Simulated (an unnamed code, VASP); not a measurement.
One calculation of H8C3O2, two programs

```
CELL_PARAMETERS angstrom
7.13480 0.00000 0.00000
0.00000 7.13480 0.00000
0.00000 0.00000 7.13480
ATOMIC_POSITIONS crystal
C 0.07091 0.89664 0.92266
C 0.50263 0.52316 0.55738
C 0.40811 0.41165 0.40396
C 0.58246 0.83901 0.16367
C 0.51041 0.91172 0.97704
C 0.86061 0.50347 0.83499
C 0.03113 0.51092 0.70712
C 0.05359 0.25052 0.16166
C 0.86908 0.29524 0.25938
O 0.05784 0.82079 0.06784
O 0.08832 0.97323 0.77901
O 0.46050 0.21662 0.42514
O 0.66824 0.97095 0.86787
O 0.98124 0.62772 0.55046
O 0.84588 0.16904 0.41325
H 0.41837 0.14933 0.31438
H 0.25459 0.42184 0.41411
H 0.45046 0.46283 0.26363
H 0.44719 0.66740 0.56106
H 0.47438 0.45741 0.69457
H 0.65458 0.53187 0.53690
H 0.62432 0.00792 0.74410
H 0.43142 0.80040 0.90289
H 0.41256 0.03072 0.99752
H 0.46546 0.81179 0.26020
H 0.66089 0.70809 0.14582
H 0.67922 0.93989 0.22957
H 0.09073 0.64468 0.47093
H 0.15315 0.57108 0.78131
H 0.07095 0.36925 0.65974
H 0.90154 0.49758 0.98180
H 0.77911 0.63239 0.81612
H 0.77266 0.38199 0.80431
H 0.71213 0.17819 0.44475
H 0.86877 0.44107 0.31094
H 0.75176 0.27960 0.15968
H 0.13621 0.37654 0.13115
H 0.13503 0.15823 0.25465
H 0.02996 0.17986 0.02819
```

Alike in both runs: functional PBE; dispersion D3(BJ); k mesh 1 × 1 × 1; occupations fermi-dirac, width 0.02 eV; no spin polarisation.

The unnamed code relaxed the structure, and its values are those at the end. VASP's run is a single point on that final structure, the one shown.

|  | VASP | unnamed code |
| --- | --- | --- |
| version | VASP 6.6.1 | unnamed code |
| potentials or method | VASP PAW PBE potentials, release 64 (C, O, H) | scalar-relativistic, plane waves, PAW |
| plane-wave cutoff (eV) | 520 | 420 |
| valence electrons in the cell | 96 | 96 |

The unnamed code gave:

```
rms of the force components (eV/Å) : 0.063
dispersion energy (meV/atom)       : -47.6
```

Estimate VASP's values.

rms of the force components (eV/Å): 0.097; dispersion energy (meV/atom): -47.6.

The functional is the same, so the differences come from potentials, cutoffs and numerics.

Caveats: the standard files for N, O and F lose accuracy on very short bonds. PBE gaps usually lie below the measured ones, often by a third to a half.

Cost of the runs:

- unnamed code: 31 s of wall time on 1 thread of an Arm Neoverse V2, started by `dft run input.yaml --threads 1 --pin off --max-ram 3072MiB --backend cpu --events-out ev --progress --plain --runs-dir out`.

Each run was timed once on a host shared with other jobs, which can slow it. The unnamed code's time covers its whole relaxation, of 13 steps. The unnamed code was a development build. These times show the scale of the cost.
